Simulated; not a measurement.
Method: PBE, scalar-relativistic; no spin polarisation; PAW, 420 eV, 8×8×10 k-mesh, Gaussian smearing of 0.05 eV; PAW files: the program's generated set soft_2.

A crystal of composition XP, relaxed at this level of theory, gives this pattern between 10° and 80°.

Cu Kα1 powder pattern (kinematic, no thermal factors).
| 2θ (°) | relative intensity |
| --- | --- |
| 23.87 | 8 |
| 24.11 | 72 |
| 29.44 | 100 |
| 34.18 | 68 |
| 34.36 | 77 |
| 42.27 | 7 |
| 45.86 | 59 |
| 49.38 | 27 |
| 52.10 | 28 |
| 55.20 | 7 |
| 55.56 | 3 |
| 55.68 | 15 |
| 58.54 | 14 |
| 61.42 | 24 |
| 63.90 | 30 |
| 69.67 | 17 |
| 72.41 | 9 |
| 74.61 | 10 |
| 76.68 | 3 |
| 77.19 | 5 |
| 77.49 | 1 |
| 77.59 | 3 |

Question: Which lattice and cell does the pattern come from?

Answer: Tetragonal, space group P4/nmm (No. 129), a = 5.216 Å, b = 5.216 Å, c = 3.725 Å, α = 90.00°, β = 90.00°, γ = 90.00°. The line positions fix the lattice at most, not the space group, and lines under 1 % of the strongest aren't listed; this is the group of the computed cell.

A compound XP has these computed properties.

| Property | Result |
| --- | --- |
| Band gap | zero (metallic) |
| Density of states at the Fermi level | about 0.1 states/(eV·atom) |
| Bader charges | X 1.49; P -1.49 e |
| f electrons (orthogonalised atomic orbitals) | X 0.27 |
| Formation energy from the elements (0 K, uncorrected) | -1.30 eV/atom |
| Bulk modulus (Birch–Murnaghan) | 48 GPa |

Sites: X on 2c, P on 2a.

Question: Which element is X?
A. Ce
B. La
C. Cs
D. Ba

Answer: B. X is La, so the compound is LaP.

This is a trial structure; measured cells of the compound in the Crystallography Open Database are in space group Fm-3m (rock salt).

Spin–orbit coupling, which matters for such heavy elements, is left out.

Wall-clock times with 4 atoms in the input, where recorded: PBE fixed-volume relaxation (7 runs), 24 to 38 s each; PBE single point, 32 s. They ran on 2 threads of Arm Neoverse V2. Launch command: `dft run input.yaml --threads 2 --pin off --max-ram 2662MiB --backend cpu --events-out ev --progress --plain --runs-dir out`. This isn't a like-for-like benchmark. The hosts were shared with other jobs. The program was a development build.
